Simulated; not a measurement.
All numbers below come from DFT PBE, scalar-relativistic, plane waves, PAW. All cells share a 420 eV cutoff and Γ-centred k meshes spaced at most about 0.3 Å⁻¹ (about 0.25 or finer for metals, 2π included). Spin is collinear in cells that carry moments; the others ran without spin or lost their moments.

Each guess is relaxed in cell and atoms at zero pressure, on a coarse mesh first where it starts far from rest and then on a converged one. The steps can't lower the symmetry of the start, but it can rise. Energies are static (0 K, no zero-point motion).

Two unrelaxed guesses for Si₃N₂:

A.

```
Si N
1.0
     3.81079    0.00000    0.00000
    -1.90540    3.30024    0.00000
     0.00000    0.00000    5.23054
Si N
3 2
Direct
  0.59932 0.00000 0.00000
  0.00000 0.59932 0.00000
  0.40068 0.40068 0.00000
  0.00000 0.00000 0.00000
  0.00000 0.00000 0.50000
```

B.

```
Si N
1.0
     3.08637    0.00000    0.00000
     0.00000    3.08637    0.00000
     0.00000    0.00000    6.67886
Si N
3 2
Direct
  0.50000 0.00000 0.25992
  0.00000 0.50000 0.25992
  0.50000 0.50000 0.30433
  0.50000 0.00000 0.85157
  0.00000 0.50000 0.85157
```

Problem. Which guess leads to the lower structure, and by how much?

Solution. B ends lower, by 1.15 eV/atom. A: P-62m at 13.2 Å³/atom → P-62m at 21.8 Å³/atom; B: P4mm at 12.7 Å³/atom → P4mm at 12.1 Å³/atom. Counting N atoms around Si (those within 1.25 times the shortest such distance or 1.15 times the sum of covalent radii, 1.27 where that leaves under three; a slash parts the counts of unlike sites), the end of A has Si 1 and the end of B has Si 1/4. The end of B holds Si–Si nets (shortest 2.54 Å); in the end of A the shortest Si–Si distance is 2.58 Å, near bonding range too. End of A. Conventional cell: a = 4.709 Å, c = 5.663 Å. Around Si lie 1 N at 1.75 Å, 4 Si at 2.58 Å, 1 N at 2.96 Å, 2 Si at 3.04 Å and 2 N at 3.33 Å; N on its first site is surrounded by 3 Si at 1.75 Å and 2 N at 2.83 Å; around N on its second site lie 2 N at 2.83 Å and 6 Si at 3.33 Å (long against the sum of covalent radii). End of B. Conventional cell: a = 3.595 Å, c = 4.684 Å. Si on a site of symmetry 2mm has 1 N at 1.81 Å and 4 Si at 2.54 Å; Si on a site of symmetry 4mm is surrounded by 4 N at 1.84 Å; around N lie 3 Si at 1.81–1.84 Å.

Ends held by symmetry can be saddle points. Neither end is the lowest form computed: that has space group Cmc2_1 (No. 36) and lies 0.95 eV/atom below the better end. Even the lowest of the cells shown lies +0.41 eV/atom against the elements. No dispersion correction is applied, so the spacing and binding between layers, chains or molecules are poorly described (P4mm, P-62m), and this can change margins and order among such cells. Another magnetic order may lie lower. Some structure types and database cells were kept out of the candidates from the start, so a known form may be missing.
